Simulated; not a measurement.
Level of theory: DFT PBE, scalar-relativistic, plane waves, PAW. All cells share a 420 eV cutoff and Γ-centred k meshes spaced about 0.3 Å⁻¹ or finer (0.25 for metals, 2π included). No spin polarisation.

Temperature and zero-point effects are left out.

Two forms of Na₃LaO₃ were relaxed alike.

A.

```cif
data_structure
_symmetry_space_group_name_H-M 'P1'
_symmetry_Int_Tables_number 1
_cell_length_a 4.1756
_cell_length_b 5.6373
_cell_length_c 6.4126
_cell_angle_alpha 111.499
_cell_angle_beta 105.658
_cell_angle_gamma 96.416
_cell_volume 131.44
loop_
_atom_site_label
_atom_site_type_symbol
_atom_site_symmetry_multiplicity
_atom_site_Wyckoff_symbol
_atom_site_fract_x
_atom_site_fract_y
_atom_site_fract_z
_atom_site_occupancy
Na1 Na 1 a 0.89457 0.47616 0.16694 1
Na2 Na 1 a 0.19291 0.24180 0.82994 1
Na3 Na 1 a 0.66863 0.01999 0.22978 1
La1 La 1 a 0.57570 0.64356 0.60616 1
O1 O 1 a 0.02523 0.42246 0.54745 1
O2 O 1 a 0.45227 0.64368 0.24367 1
O3 O 1 a 0.68488 0.05815 0.87605 1
```

B.

```cif
data_structure
_symmetry_space_group_name_H-M 'I4mm'
_symmetry_Int_Tables_number 107
_cell_length_a 4.6442
_cell_length_b 4.6442
_cell_length_c 11.6167
_cell_angle_alpha 90.000
_cell_angle_beta 90.000
_cell_angle_gamma 90.000
_cell_volume 250.55
loop_
_atom_site_label
_atom_site_type_symbol
_atom_site_symmetry_multiplicity
_atom_site_Wyckoff_symbol
_atom_site_fract_x
_atom_site_fract_y
_atom_site_fract_z
_atom_site_occupancy
Na1 Na 4 b 0.50000 0.00000 0.14472 1
Na2 Na 2 a 0.50000 0.50000 0.47390 1
La1 La 2 a 0.00000 0.00000 0.38917 1
O1 O 4 b 0.50000 0.00000 0.44603 1
O2 O 2 a 0.00000 0.00000 0.18947 1
```

Question: Which is lower in energy, and by how much?

Answer: B is lower, by 44 meV/atom. A has space group P1 (No. 1), 18.8 Å³/atom and a gap of 2.15 eV on its mesh; B has space group I4mm (No. 107), 17.9 Å³/atom and a gap of 1.03 eV. Counting O atoms around La and Na (those within 1.25 times the shortest such distance or 1.15 times the sum of covalent radii; a plus sign parts nearer from farther groups; a slash parts the counts of unlike sites), A has Na 3/3+1/4, La 4 and B has Na 3/5, La 5. The denser one is the lower, and pressure would at first widen the difference. Both come from trial cells of a structure search, whose lowest cell (Pm-3m, 16.8 Å³/atom) lies 44 meV/atom below the lower of the two.

Kohn–Sham gaps at this level usually fall short of measured ones. With atoms moved at random, B (by 8 meV/atom) fell into a lower structure and A came back. Some candidate types were left out of the draw beforehand, so a known form may be missing.

Run times: 3 of the runs behind this (PBE cell relaxation; inputs of 7 atoms) took 34 s to 8.2 min of wall time each, on one thread of Intel Xeon at 2.7 GHz. Launch command: `dft run input.yaml --threads 1 --pin off --max-ram 2560MiB --backend cpu --events-out ev --progress --plain --runs-dir out`. The hosts were shared with other jobs. The program was a development build.
